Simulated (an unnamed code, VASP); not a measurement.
## One calculation of BP, two programs

```
B P
1.0
     3.17934    0.00000    0.00000
    -1.58967    2.75339    0.00000
     0.00000    0.00000   28.00000
B P
1 1
Direct
  0.33333 0.66667 0.50000
  0.66667 0.33333 0.50000
```

The cell was built by a generator and needn't be a form met in nature.

Alike in both runs: functional LDA; k mesh 9 × 9 × 1; occupations gaussian, width 0.1 eV; no spin polarisation.

The unnamed code relaxed the structure, and its values are those at the end. VASP's run is a single point on that final structure, the one shown.

|  | VASP | unnamed code |
| --- | --- | --- |
| version | VASP 6.6.1 | unnamed code |
| potentials or method | VASP PAW LDA potentials, release 64 (B, P) | scalar-relativistic, plane waves, PAW |
| plane-wave cutoff (eV) | 520 | 420 |
| valence electrons in the cell | 8 | 8 |

|  | VASP | unnamed code | unnamed code less VASP |
| --- | --- | --- | --- |
| gap on the k mesh at the Fermi level (eV) | 0.81 | 0.80 | -0.011 |
| least direct gap on the mesh (eV) | 0.81 | 0.80 | -0.011 |

How long it took:

- unnamed code: 24 s of wall time on 1 thread of an Intel Xeon Platinum 8375C (Ice Lake), started by `dft run input.yaml --threads 1 --pin off --max-ram 3072MiB --backend cpu --events-out ev --progress --plain --runs-dir out`.

Each time is that of a single run on a host shared with other jobs, which can slow it. The unnamed code's time covers its whole relaxation, of 6 steps. The unnamed code was a development build. These times show the scale of the cost.
